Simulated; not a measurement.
## CdI2-type CoAs2

Method: PBEsol, scalar-relativistic; collinear spin; PAW, 420 eV, 12×12×6 k-mesh, Gaussian smearing of 0.05 eV. The datasets are the program's generated set soft_2.

```
Co As
1.0
     3.24080    0.00000    0.00000
    -1.62040    2.80662    0.00000
     0.00000    0.00000    5.00708
Co As
1 2
Direct
  0.00000 0.00000 0.00000
  0.33333 0.66667 0.28286
  0.66667 0.33333 0.71714
```

The start was a prototype's sites filled with these elements. The Crystallography Open Database lists the compound in space group P21/c, so this is a trial structure.

Magnetic state: non-magnetic, site spin moments none.

The cell is relaxed to zero pressure at this level.

Path: Γ–M–K–Γ–A–L–H–A | L–M | H–K, with Γ = (0.000, 0.000, 0.000), M = (0.500, 0.000, 0.000), K = (0.333, 0.333, 0.000), A = (0.000, 0.000, 0.500), L = (0.500, 0.000, 0.500), H = (0.333, 0.333, 0.500) in reciprocal vectors of the calculation's cell.

Task: Is it a metal or an insulator, and if it has a gap, where are the band edges on this path?

Result: A metal: bands cross the Fermi level.

Levels between -6 and 6 eV from the Fermi level at the path's named points (both spins alike):
```tsv
point	below E_F (eV)	above E_F (eV)
Γ	-2.68 -2.68 -1.42 -1.42 -1.15	3.37 3.37 3.54 3.54 4.72
M	-3.73 -3.05 -2.91 -2.52 -0.99 -0.95 -0.82 -0.11	1.39 4.73 5.79
K	-5.76 -4.50 -4.50 -2.59 -2.59 -1.62 -0.87	0.41 0.41 1.11 1.11 4.32
A	-2.95 -2.60 -2.60 -1.97 -1.44 -1.44	1.43 2.32 2.32 5.01 5.01
L	-2.92 -2.77 -1.70 -0.82 -0.44	0.76 1.19 2.00 3.85 5.98
H	-5.45 -5.45 -4.42 -4.13 -1.90 -1.90 -0.84 -0.60 -0.60	4.37 4.37
```

The calculation's cell holds 47 valence electrons, an odd number. Without magnetic order each band takes two, so one stays part-filled and the crystal must be a metal. (Only strong correlation, outside this picture, could make a Mott insulator of it.)

The starting moments died out; a magnetic state reached from other starts isn't excluded.

The run behind this (3 atoms in its input, 2 SCF iterations) took 26 s (wall time) on 4 threads (processor not recorded). Launch command: `dft run input.yaml --threads 4 --pin off --max-ram 4096MiB --backend cpu --events-out ev --progress --plain --runs-dir out`. The program was a development build.
